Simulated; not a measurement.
Here are 2 structures of GeFBr, each relaxed with r2SCAN. Computed values alone, no measurements; non-magnetic cells, some hypothetical.

Janus 1T monolayer:
```
Ge F Br
1.0
     3.77213    0.00000    0.00000
    -1.88606    3.26676    0.00000
     0.00000    0.00000   28.62453
Ge F Br
1 1 1
Direct
  0.00000 0.00000 0.32598
  0.33333 0.66667 0.35191
  0.66667 0.33333 0.26537
```
Two periodic directions, a and b.

Janus 2H monolayer:
```xyz
3
Lattice="3.6392 0.0000 0.0000 -1.8196 3.1516 0.0000 0.0000 0.0000 28.9841" Properties=species:S:1:pos:R:3 pbc="T T F"
Ge    0.0000    2.1011    9.2727
F     1.8196    1.0505   10.3274
Br    1.8196    1.0505    7.3999
```
The sheet repeats along a and b alone.

(1) Which is lowest in energy with r2SCAN, and by how much?

(2) Does the order change among the functionals that relaxed these cells?

(3) What gaps does HSE06 give on these cells?

(4) What gaps does PBE give on these cells?

Results:

(1) Among these cells the lowest with r2SCAN is Janus 1T monolayer, 176 meV an atom below the next, Janus 2H monolayer. Other structures, not computed here, could lie lower.

(2) Not for the lowest cell. PBEsol, LDA, PBE agree on the lowest cell. PBEsol: Janus 1T monolayer 0, Janus 2H monolayer 158 meV an atom. LDA: Janus 1T monolayer 0, Janus 2H monolayer 164 meV an atom.

(3) Janus 1T monolayer: 4.08 i (K → Γ); Janus 2H monolayer: 3.86 i (Γ → M) (eV; d direct, i indirect).

(4) Janus 1T monolayer: 3.07 i (K → Γ); Janus 2H monolayer: 2.92 i (Γ → M) (eV; d direct, i indirect).

The runs are scalar-relativistic, without spin-orbit coupling.

The meshes of the hybrids are coarse, so their gaps aren't converged to the digits shown.

For some runs the program warns that the potential is rough where the density is thin, which bears on empty states near the vacuum.

Cost: 16 timed runs behind this (inputs of 3 atoms) needed 2.4 to 80 s of wall time each (median 14 s), on 4 threads of AMD EPYC 9R45 (Zen 5) or Intel Xeon 6975P-C (Granite Rapids). Of these: PBE band structure (2 runs), 2.4 to 3.6 s each; r2SCAN single point (2 runs), 4.1 to 6.3 s each; PBEsol relaxation (2 runs), 7.3 to 11 s each; r2SCAN relaxation (2 runs), 14 to 27 s each; PBE relaxation (2 runs), 21 to 24 s each; HSE06 single point (2 runs), 68 to 80 s each. This isn't a like-for-like benchmark. The hosts were shared, so the times are rough. The program was a development build.
